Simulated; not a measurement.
Level of theory: DFT PBE, scalar-relativistic, plane waves, PAW. All cells share a 420 eV cutoff and Γ-centred k meshes spaced at most about 0.3 Å⁻¹ (about 0.25 or finer for metals, 2π included). Spin is collinear.

These are static total energies at zero pressure.

Two relaxed structures of GdTi2F2:

1. (parallel moments up to 6.7 μB)

```cif
data_structure
_symmetry_space_group_name_H-M 'P-3m1'
_symmetry_Int_Tables_number 164
_cell_length_a 3.0867
_cell_length_b 3.0867
_cell_length_c 9.3334
_cell_angle_alpha 90.000
_cell_angle_beta 90.000
_cell_angle_gamma 120.000
_cell_volume 77.01
loop_
_atom_site_label
_atom_site_type_symbol
_atom_site_symmetry_multiplicity
_atom_site_Wyckoff_symbol
_atom_site_fract_x
_atom_site_fract_y
_atom_site_fract_z
_atom_site_occupancy
Gd1 Gd 1 a 0.00000 0.00000 0.00000 1
Ti1 Ti 2 d 0.33333 0.66667 0.60960 1
F1 F 2 d 0.33333 0.66667 0.19919 1
```

2. (parallel moments up to 6.8 μB, with smaller opposite ones on Ti)

```cif
data_structure
_symmetry_space_group_name_H-M 'P6/mmm'
_symmetry_Int_Tables_number 191
_cell_length_a 4.7690
_cell_length_b 4.7690
_cell_length_c 4.0643
_cell_angle_alpha 90.000
_cell_angle_beta 90.000
_cell_angle_gamma 120.000
_cell_volume 80.05
loop_
_atom_site_label
_atom_site_type_symbol
_atom_site_symmetry_multiplicity
_atom_site_Wyckoff_symbol
_atom_site_fract_x
_atom_site_fract_y
_atom_site_fract_z
_atom_site_occupancy
Gd1 Gd 1 b 0.00000 0.00000 0.50000 1
Ti1 Ti 2 c 0.33333 0.66667 0.00000 1
F1 F 2 d 0.33333 0.66667 0.50000 1
```

Problem. Which would you expect to be lower, and how large is the difference?

Solution. Cell 2 is lower, by 35 meV/atom. Cell 1 has space group P-3m1 (No. 164), 15.4 Å³/atom and no gap on its mesh; cell 2 has space group P6/mmm (No. 191), 16.0 Å³/atom and no gap. Counting F atoms around Gd and Ti (those within 1.25 times the shortest such distance or 1.15 times the sum of covalent radii, 1.27 where that leaves under three), cell 1 has Gd 6, Ti 3 and cell 2 has Gd 6, Ti 2. The lower one is the more open, so pressure narrows the difference. Both come from invented guesses. The lowest form computed isn't among them: it has space group P6_3/mmc (No. 194), 18.4 Å³/atom and lies 50 meV/atom below the best shown.

The 4f shell of Gd is treated without a Hubbard U, which places its levels poorly. Another magnetic order may lie lower. Cells relaxed within their symmetry can be saddle points. Some types were kept out of the candidates beforehand, so the set may lack a known form.
